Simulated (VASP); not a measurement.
RuCl2:

```
Ru Cl
1.0
     3.13540   -1.92206    0.00000
     3.13540    1.92206    0.00000
    -0.00309    0.00000    4.42157
Ru Cl
1 2
Direct
  0.00000 0.00000 0.00000
  0.68790 0.68790 0.28890
  0.31210 0.31210 0.71110
```

The cell comes from a database or a generator and needn't be the stable form of this composition.

Base run:

```yaml
Program: VASP 6.6.1
Functional: r2SCAN
Potentials_or_basis: VASP PAW PBE potentials, release 64 (Ru_pv, Cl)
Cutoff: 520 eV
k_mesh: 6 × 6 × 4
Occupations: gaussian, width 0.05 eV
Spin: collinear spin, ferromagnetic start
Starting_moments: "[1.0, 0.0, 0.0] μB"
```

Its results: band gap on the k mesh 0.96 eV, indirect (least direct gap 1.00 eV); pressure -0.8 GPa; net moment 0.00 μB per cell; largest force 2.550 eV/Å.

**Question.** The run is repeated on the same cell with these changes: further incar settings from ALGO = Normal; EDIFF = 1e-06 to ALGO = Normal; EDIFF = 1e-06; NBANDS = 25; hubbard terms from none to Ru d U = 3 eV. What comes out?

**Answer.** Band gap on the k mesh 2.25 eV, indirect (least direct gap 2.35 eV); pressure 3.6 GPa; net moment 0.00 μB per cell; largest force 2.383 eV/Å.

Caveats: the PAW data sets were made with another functional, which shifts forces and pressure a little.

A k mesh can miss the band edges.

Wall-clock times with 3 atoms in the input: r2SCAN single point, 4.5 min; r2SCAN+U single point, 10 min. They ran on one MPI rank of Intel Xeon Platinum 8375C (Ice Lake). Launch command: `mpirun -np 1 vasp_std > vasp.out`. This isn't a like-for-like benchmark. The hosts were shared with other jobs.
